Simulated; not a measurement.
Method: DFT PBE, scalar-relativistic, plane waves, PAW. All cells share a 420 eV cutoff and Γ-centred k meshes spaced at most about 0.3 Å⁻¹ (about 0.25 or finer for metals, 2π included). No spin polarisation.

Each guess is relaxed in cell and atoms at zero pressure, on a coarse mesh first where it starts far from rest and then on a converged one. The steps can't lower the symmetry of the start, but it can rise. Energies are static (0 K, no zero-point motion).

Two unrelaxed guesses for LaTa3O:

A.

```
La Ta O
1.0
     4.72206    0.00000    0.00000
    -2.36103    4.08943    0.00000
     0.00000    0.00000    5.74526
La Ta O
1 3 1
Direct
  0.00000 0.00000 0.50000
  0.50000 0.00000 0.00000
  0.00000 0.50000 0.00000
  0.50000 0.50000 0.00000
  0.00000 0.00000 0.00000
```

B.

```
La Ta O
1.0
     4.27385    0.00000    0.00000
     0.00000    4.27385    0.00000
     0.00000    0.00000    4.27468
La Ta O
1 3 1
Direct
  0.50000 0.50000 0.99642
  0.00000 0.50000 0.49889
  0.50000 0.00000 0.49889
  0.00000 0.00000 0.99794
  0.00000 0.00000 0.49788
```

Question: Which guess leads to the lower structure, and by how much?

Answer: B ends lower, by 0.66 eV/atom. A: P6/mmm at 22.2 Å³/atom → P6/mmm at 23.4 Å³/atom; B: P4mm at 15.6 Å³/atom → Pm-3m (antiperovskite type) at 18.1 Å³/atom. Counting La or Ta atoms around O (for each partner element, those within 1.25 times its shortest distance or 1.15 times the sum of covalent radii, where it is the nearest in units of that sum or under 1.3; a plus sign parts groups by distance over the sum of covalent radii), the end of A has O 2+6 and the end of B has O 6. End of A. Conventional cell: a = 5.222 Å, c = 4.946 Å. Around La lie 2 O at 2.47 Å and 12 Ta at 3.60 Å; around Ta lie 4 Ta at 2.61 Å, 2 O at 2.61 Å and 4 La at 3.60 Å; O has 2 La at 2.47 Å and 6 Ta at 2.61 Å. End of B. Conventional cell: a = 4.487 Å. La is surrounded by 12 Ta at 3.17 Å, 8 O at 3.89 Å and 6 La at 4.49 Å; Ta has 2 O at 2.24 Å, 4 La at 3.17 Å and 8 Ta at 3.17 Å; around O lie 6 Ta at 2.24 Å.

Ends held by symmetry can be saddle points. These runs have no spin–orbit coupling, which can matter for Ta.
